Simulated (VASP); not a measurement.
Crystal: Y (an interface model).

```
Y
1.0
     3.64472    0.00000    0.00000
    -1.82236    3.15642    0.00000
     0.00000    0.00000   22.81860
Y
8
Direct
  0.00000 0.00000 0.00046
  0.33333 0.66667 0.12500
  0.00000 0.00000 0.24954
  0.33333 0.66667 0.37500
  0.66667 0.33333 0.50046
  0.33333 0.66667 0.62500
  0.66667 0.33333 0.74954
  0.33333 0.66667 0.87500
```

The cell was built by a generator and needn't be a form met in nature.

Base run:

```yaml
Program: VASP 6.6.1
Functional: PBE
Potentials_or_basis: VASP PAW PBE potentials, release 64 (Y_sv)
Cutoff: 520 eV
k_mesh: 15 × 15 × 4
Occupations: methfessel-paxton, width 0.1 eV
Spin: no spin polarisation
```

Its results: band gap on the k mesh none (metal or under the smearing width); pressure -0.3 GPa.

Problem. After a change of settings the same cell gave: band gap on the k mesh none (metal or under the smearing width); pressure -2.0 GPa. Which change was it?
A. dispersion from none to D3(BJ)
B. k mesh from 15 × 15 × 4 to 21 × 21 × 5
C. k mesh from 15 × 15 × 4 to 5 × 5 × 1
D. occupations from methfessel-paxton, width 0.1 eV to gaussian, width 0.6 eV

Solution. A.

Dispersion adds attraction, which lowers the pressure at fixed volume and, as a term added to the energy, leaves the levels alone.

Wall times with 8 atoms in the input: PBE+D3(BJ) single point, 15 min; PBE single point (4 runs), 88 s to 28 min each. They ran on 2 MPI ranks of AMD EPYC 7R13 (Zen 3). Launch command: `mpirun -np 2 vasp_std > vasp.out`. Each time covers all that its run computed. The hosts were shared with other jobs, which can slow a run.
